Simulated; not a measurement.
# Y₃B₂: competing structures

The calculation used an electronic-structure code, DFT PBE, scalar-relativistic, plane waves, PAW. All cells share a 420 eV cutoff and Γ-centred k meshes spaced at most about 0.3 Å⁻¹ (about 0.25 or finer for metals, 2π included). No spin polarisation.

Energies over the elements count from the elements' standard structures at the same level, with no fitted energy shifts.

These are static total energies at zero pressure. Only the structures computed here compete, so a lower one can exist.

Invented guesses were relaxed alike, and ends that match in structure were merged. ΔE counts from the first row. Coordination counts B atoms around Y (those within 1.25 times the shortest such distance or 1.15 times the sum of covalent radii; a slash parts the counts of unlike sites). The ends were matched against large subsets of the Crystallography Open Database and the Materials Project, so a missing match doesn't prove that a structure is unreported.

```tsv
#	reached from	type and space group	atoms	Å³/atom	coordination	ΔE (meV/atom)	gap on mesh (eV)	in databases
1	corundum type (R-3c)	anti-corundum, R-3c (No. 167)	10	22.6	Y 4	0	0.00	no match
2	tetradymite type (R-3m)	anti-tetradymite, R-3m (No. 166)	5	23.0	Y 3/6	104	0.00	no match
3	random cell	P-62m (No. 189)	5	23.7	Y 2	244	0.00	no match
```

The lowest: Space group R-3c (No. 167), trigonal, a = 6.486 Å, c = 18.594 Å. Y has 4 B at 2.59–2.70 Å; around B lie 6 Y at 2.59–2.70 Å. Its energy over the elements is 0.00 eV/atom. The formation energy is too near zero to say whether this cell lies below the elements. An observed structure of this formula, if there is one, may be missing.

```cif
data_structure
_symmetry_space_group_name_H-M 'R-3c:H'
_symmetry_Int_Tables_number 167
_cell_length_a 6.4857
_cell_length_b 6.4857
_cell_length_c 18.5938
_cell_angle_alpha 90.000
_cell_angle_beta 90.000
_cell_angle_gamma 120.000
_cell_volume 677.36
loop_
_atom_site_label
_atom_site_type_symbol
_atom_site_symmetry_multiplicity
_atom_site_Wyckoff_symbol
_atom_site_fract_x
_atom_site_fract_y
_atom_site_fract_z
_atom_site_occupancy
Y1 Y 18 e 0.97493 0.33333 0.08333 1
B1 B 12 c 0.66667 0.33333 0.18055 1
```

The second: Space group R-3m (No. 166), trigonal, a = 3.672 Å, c = 29.594 Å. Y on a site of symmetry -3m is surrounded by 6 B at 2.73 Å; Y on a site of symmetry 3m is surrounded by 3 B at 2.54 Å; B has 3 Y at 2.54 Å and 3 Y at 2.73 Å. Counting B atoms around Y, the first has Y 4 and the second has Y 3/6. Cells relaxed within their symmetry can be saddle points.

Space group R-3m:H (No. 166). a = 3.672 Å, b = 3.672 Å, c = 29.594 Å, α = 90.00°, β = 90.00°, γ = 120.00°
```
atom  site  symmetry       x       y       z
   Y    3a       -3m  0.0000  0.0000  0.0000
   Y    6c        3m  0.0000  0.0000  0.2284
   B    6c        3m  0.3333  0.6667  0.0579
```

Some structure types and database cells were kept out of the candidates from the start, so a known form may be missing.
